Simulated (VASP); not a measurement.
# PbO₂: band gap

PbO₂, P4_2/mnm (no. 136), 6 atoms in the cell. TB-mBJ; PAW potentials Pb_d, O (PBE set).

## Input

INCAR.step1:
```
PREC = Accurate
ENCUT = 1200
EDIFF = 1E-5
ISMEAR = 0
SIGMA = 0.02
LREAL = F
LASPH = T
GGA_COMPAT = F
ALGO = Normal
NELM = 150
ISIF = 2
LWAVE = T
LCHARG = F
GGA = PE
NBANDS = 35
KPAR = 4
```

INCAR.step2:
```
PREC = Accurate
ENCUT = 1200
EDIFF = 1E-7
ISMEAR = 0
SIGMA = 0.02
LREAL = F
LASPH = T
GGA_COMPAT = F
ALGO = Normal
NELM = 300
ISIF = 0
LWAVE = F
LCHARG = F
ISTART = 1
METAGGA = MBJ
NBANDS = 35
LMIXTAU = T
KPAR = 4
```

KPOINTS:
```
Automatic mesh
0
Gamma
  6 6 9
  0 0 0
```

KPOINTS_OPT:
```
path GXMGZRAZ,XR,MA
4
line-mode
reciprocal
 0.0000000000  0.0000000000  0.0000000000  G
 0.0000000000  0.5000000000  0.0000000000  X

 0.0000000000  0.5000000000  0.0000000000  X
 0.5000000000  0.5000000000  0.0000000000  M

 0.5000000000  0.5000000000  0.0000000000  M
 0.0000000000  0.0000000000  0.0000000000  G

 0.0000000000  0.0000000000  0.0000000000  G
 0.0000000000  0.0000000000  0.5000000000  Z

 0.0000000000  0.0000000000  0.5000000000  Z
 0.0000000000  0.5000000000  0.5000000000  R

 0.0000000000  0.5000000000  0.5000000000  R
 0.5000000000  0.5000000000  0.5000000000  A

 0.5000000000  0.5000000000  0.5000000000  A
 0.0000000000  0.0000000000  0.5000000000  Z

 0.0000000000  0.5000000000  0.0000000000  X
 0.0000000000  0.5000000000  0.5000000000  R

 0.5000000000  0.5000000000  0.0000000000  M
 0.5000000000  0.5000000000  0.5000000000  A
```

POSCAR:
```
PbO2
1.0
    4.9949598700      0.0000000000      0.0000000000
    0.0000000000      4.9949598700      0.0000000000
    0.0000000000      0.0000000000      3.4090009600
Pb O
2 4
Direct
    0.5000000000      0.5000000000      0.5000000000
    0.0000000000      0.0000000000      0.0000000000
    0.6925710400      0.6925710400      0.0000000000
    0.8074289600      0.1925710400      0.5000000000
    0.1925710400      0.8074289600      0.5000000000
    0.3074289600      0.3074289600      0.0000000000
```

Commands (each step's output is kept before the next begins):
```
cat potpaw_PBE.64/Pb_d/POTCAR potpaw_PBE.64/O/POTCAR > POTCAR
cp INCAR.step1 INCAR
mpirun -np 4 vasp_std > vasp.out
cp INCAR.step2 INCAR
mpirun -np 4 vasp_std > vasp.out
```

## Result

- Gap, path and mesh (eV): 0.09
- Direct gap, path and mesh (eV): 0.22
- Gap on the mesh (eV): 0.11
- c of the potential (pure number): 1.422

Limits: Spin-orbit coupling is left out, and with elements this heavy it changes the gap.

VASP 6.6.1 took 318 s on 4 cores (Intel Xeon 6975P-C (Granite Rapids)), a shared host.
